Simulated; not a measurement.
Input

```yaml
crystal:
  lattice:
    - [1.7268234521, 0.0, 0.0]
    - [0.0, 1.7268234521, 0.0]
    - [0.0, 0.0, 1.7268234521]
  atoms:
    - { symbol: C, position: [0.0, 0.0, 0.0] }
hamiltonian:
  xc: revpbe
  pseudopotentials:
    kind: paw
    paw:
      C: "pseudopotentials/C.paw"
basis:
  ecutwfc: 420
  fft_grid_basis: typed
kpoints:
  mp_grid: { grid: [20, 20, 20], shift: [0, 0, 0] }
magnetization:
  spin_polarized: false
scf:
  occupations: { method: fermi_dirac, width: 0.1 }
  lower_state_search: "off"
output:
  stress: true
  write_density: true
  write_potential: true
  elf: true
  volumetric_format: npy
```

Terminal output

```
Engine: dft, x86_64-unknown-linux-gnu
Pseudopotentials: kind: paw
Pseudopotential: C, paw, valence charge 4, recommended cutoff 420 eV (normal) 
Functional definition: revPBE
  parameter kappa = 1.245
  parameter beta = 0.06672455060314922
  exchange = pbe_x(kappa = kappa, mu = beta*pi^2/3)
  correlation = pbe_c(beta = beta)
Crystal: 1 atoms, lattice volume = 5.149 Å³
Basis set: ecut = 420 eV, 93 PW (Γ)
Bands: 6, of which v1, the nominal top of the filled ones, is band 2 counted from 1 (1 counted from 0)
Symmetry: 48 space group operations
Space group: Pm-3m (ITA 221), of the structure as read, at distance tolerance 1.7e-5 Å
k-points: 286 of 8000
Non-local potential: C, projectors of the file, l = 0: 2, l = 1: 2, l = 2: 1
PAW form: soft (Blöchl's): semilocal exchange-correlation on the pseudo side does not see the compensation charge
PAW frozen core: C, regenerated for the run's functional, and the local potential with it (the file was generated under x = pbe(κ = 0.804, μ = 0.2195149727645171), c = pbe(β = 0.06672455060314922))
PAW one-centre angular grid: C, 110 points (default); XC on 64 Gauss nodes
Initial density: superposition of atomic densities (neutral atoms: chi_scale 0, normalization atom), corrected by the library's trained network
Initial wavefunctions: pseudopotential atomic-orbital guess
Functional: x = revpbe(κ = 1.245, μ = 0.2195149727645171), c = pbe(β = 0.06672455060314922)
SCF iter   1: F=—  HF=-249.037260 eV  |F-HF|=—  |Δ(HF+E_count)|=         —  Δρ=7.52e-3  dr2=6.28e-4  ethr=1.77e-3  ⟨swp⟩=5.0  Hψ=13366  notcnv=0
SCF iter   2: F=—  HF=-249.037914 eV  |F-HF|=—  |Δ(HF+E_count)|=   6.55e-4  Δρ=3.82e-3  dr2=1.50e-4  ethr=1.57e-5  ⟨swp⟩=1.1  Hψ=4021  notcnv=0
SCF iter   3: F=—  HF=-249.038190 eV  |F-HF|=—  |Δ(HF+E_count)|=   2.76e-4  Δρ=1.82e-4  dr2=5.96e-7  ethr=3.75e-6  ⟨swp⟩=2.0  Hψ=2264  notcnv=0
SCF iter   4: F=—  HF=-249.038191 eV  |F-HF|=—  |Δ(HF+E_count)|=   1.00e-6  Δρ=3.54e-5  dr2=3.50e-8  ethr=1.49e-8  ⟨swp⟩=2.0  Hψ=2261  notcnv=0
iter 5 did not close the SCF: its close was put off for the readings that it lacked (scf_convergence_deferred on its scf_iter line)
SCF iter   5: F=-249.038191 eV  HF=-249.038191 eV  |F-HF|=3.27e-10  |Δ(HF+E_count)|=   3.76e-8  Δρ=5.70e-6  dr2=1.11e-9  ethr=8.76e-10  ⟨swp⟩=2.3  Hψ=2290  notcnv=0
SCF iter   6: F=-249.038191 eV  HF=-249.038191 eV  |F-HF|=5.23e-12  |Δ(HF+E_count)|=  2.35e-10  Δρ=7.17e-7  dr2=1.73e-11  ethr=2.77e-11  ⟨swp⟩=3.3  Hψ=6264  notcnv=0
SCF 1 converged in 6 iterations: F = -249.038191 eV  dr2 = 1.73e-11
SCF converged after 6 iterations
Free energy (F): -249.038191 eV
Harris-Foulkes:  -249.038191 eV  (|F-HF|=5.23e-12)
Internal energy: -249.026534 eV  (E = F + TS)
E sigma→0 (E₀):  -249.032363 eV
Entropy (-TS):   -0.011658 eV (-11.658 meV/atom)
Fermi energy:    16.181246 eV
--- Per-component energies (eV) ---
  E_band       = 27.737826
  E_kinetic    = 89.881178
  E_local      = -33.596576  (includes V_loc(G=0)·N_el)
  E_nonlocal   = 26.591499
  E_hartree    = 5.336414
  E_xc         = -48.557455
  E_vxc        = -60.317455  (∫ρ·V_xc dr)
  E_paw        = -99.392550  (= ΣΔE_a)
  E_vpaw       = -5.493672  (= ΣTr[D̂ρ^β])
  E_aug_tail   = 0.000006  (compensation charges beyond the density's cutoff)
  E_ewald      = -189.277382
  E_core_change = -0.011667  (= ΣΔE_core)
  E_smearing   = -0.011658  (= −TS)
  E_closure    = -0.000000  (closes the sum)
  Σ components = -249.038191   (vs F -249.038191, Δ=0.00e0)
--- Stress (GPa, compression-positive) ---
       35.507315      -0.000000       0.000000
       -0.000000      35.507315      -0.000000
        0.000000       0.000000      35.507315
  P = ⅓ Tr σ = 35.5073 GPa (355.073 kbar)
--- Band table (eV; the first three rows and the last of 286) ---
  k-point 0: bands = ["-7.2324", "26.2222", "26.2222", "26.2222", "42.4301", "42.4301"]
  k-point 1: bands = ["-7.1291", "25.4078", "26.2947", "26.2947", "42.5457", "43.3185"]
  k-point 2: bands = ["-6.8196", "23.3795", "26.5100", "26.5100", "42.8925", "45.5072"]
  k-point 285: bands = ["15.1034", "15.1034", "15.1034", "26.4049", "33.9210", "33.9210"]
```

Launched by

```sh
dft run input.yaml --threads 2 --pin off --max-ram 5120MiB --backend cpu --events-out ev --progress --plain --runs-dir out
```

On 2 threads of AMD EPYC 9R45 (Zen 5) (shared host) this took about 0.6 s of wall time and 0.84 s of CPU time.
